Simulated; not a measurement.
TePd:

```
Pd Te
1.0
     4.03477    0.00000    0.00000
    -2.01739    3.49422    0.00000
     0.00000    0.00000    3.93774
Pd Te
1 1
Direct
  0.00000 0.00000 0.00000
  0.66667 0.33333 0.50000
```

Measurements of this composition are mostly on another form, of space group No. 194.

Base run:

| Item | Value |
| --- | --- |
| Program | unnamed code |
| Functional | r2SCAN |
| Potentials or basis | built-in PAW |
| Cutoff | 500 eV |
| Density cutoff | 2000 eV |
| k mesh | 8 × 8 × 7 |
| Occupations | fermi-dirac, width 0.05 eV |
| Spin | no spin polarisation |
| Hubbard terms | Pd d U = 6 eV |

Its results: band gap on the k mesh none (metal or under the smearing width); pressure -11.8 GPa.

Q: The run is repeated on the same cell with these changes: hubbard terms from Pd d U = 6 eV to Pd d U = 1 eV. What comes out?

A: Band gap on the k mesh none (metal or under the smearing width); pressure -12.2 GPa.

Caveats: U without spin polarisation on a metal has little footing; the PAW data sets come from PBE, with cores solved anew for the run's functional, which leaves a small shift of forces and pressure; the U is typed as a test and isn't derived for this compound.

Not every run made on this cell is shown here.

Timing: of two timed runs behind this (r2SCAN+U band structure; inputs of 2 atoms), the shorter needed 12 s of wall time and the longer 13 s, on 2 threads of Arm Neoverse V2. Launch command: `dft run input.yaml --threads 2 --pin off --max-ram 5632MiB --backend cpu --events-out ev --progress --plain --runs-dir out`. The hosts were shared with other jobs. The program was a development build.
